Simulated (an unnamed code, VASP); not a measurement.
## SnTe in VASP and in the unnamed code

```
CELL_PARAMETERS angstrom
0.00000 3.21951 3.21951
3.21951 0.00000 3.21951
3.21951 3.21951 0.00000
ATOMIC_POSITIONS crystal
Sn 0.00000 0.00000 0.00000
Te 0.25000 0.25000 0.25000
```

Alike in both runs: task relaxation of cell and atoms; functional PBE; k mesh 9 × 9 × 9; occupations fermi-dirac, width 0.05 eV; no spin polarisation.

```csv
,VASP,unnamed code
version,VASP 6.6.1,unnamed code
potentials or method,"VASP PAW PBE potentials, release 64 (Sn_d, Te)","PAW with the unnamed code's default frozen-core files, scalar-relativistic"
plane-wave cutoff (eV),600,420
valence electrons in the cell,20,30
```

The unnamed code gave:

- relaxed volume (Å³/atom): 46.92
- relaxed cell length with the largest relative difference (Å): 5.101
- energy change over the relaxation (meV/atom): -498

Task: Estimate VASP's values.

Result: Relaxed volume (Å³/atom): 47.00; relaxed cell length with the largest relative difference (Å): 5.104; energy change over the relaxation (meV/atom): -497.

The two sets of potentials don't hold the same shells in valence.

Caveats: the volume moved by over 15 % (VASP).
